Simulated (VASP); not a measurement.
A run of VASP 6.6.1:

The input INCAR:

```
ALGO     = Normal         # electronic algorithm
DIPOL    = 0.5 0.5 0.500
EDIFF    = 1E-6           # SCF threshold, eV
ENCUT    = 520            # plane-wave cutoff, eV
GGA      = PE             # functional
IDIPOL   = 3            
ISIF     = 2              # what is computed and relaxed
ISMEAR   = 0              # smearing method
IVDW     = 12             # dispersion correction
LASPH    = True           # aspherical terms in the spheres
LCHARG   = True           # write CHGCAR
LDIPOL   = True         
LELF     = True           # ELF
LREAL    = False          # projectors in reciprocal space
LVACPOTAV= True         
LVHAR    = True         
LWAVE    = False          # write WAVECAR
NBANDS   = 11             # bands
NELM     = 80             # most SCF steps
PREC     = Accurate       # precision mode
SIGMA    = 0.02           # smearing width, eV
```

KPOINTS

```
k-points
0
Gamma
  9 9 1
```

POSCAR

```
AlN
1.0
    3.1214342925      0.0000000000      0.0000000000
   -1.5607171463      2.7032413935      0.0000000000
    0.0000000000      0.0000000000     28.0000000000
Al N
1 1
Direct
    0.3333333333      0.6666666667      0.5000000000
    0.6666666667      0.3333333333      0.5000000000
```

Potentials or basis: VASP PAW PBE potentials, release 64 (Al, N).

Run with:

```sh
$ cat potpaw_PBE.64/Al/POTCAR potpaw_PBE.64/N/POTCAR > POTCAR
$ mpirun -np 1 vasp_std > vasp.out
```

Hardware: 1 thread of AMD EPYC 7R43 64-Core Processor (Zen 3) (shared host).

How long does it take, and how much memory?

It took 95 s on 1 thread of AMD EPYC 7R43 64-Core Processor (Zen 3), on a shared host, peak memory 0.31 GiB. Counts: scf iterations 22, k points 12.
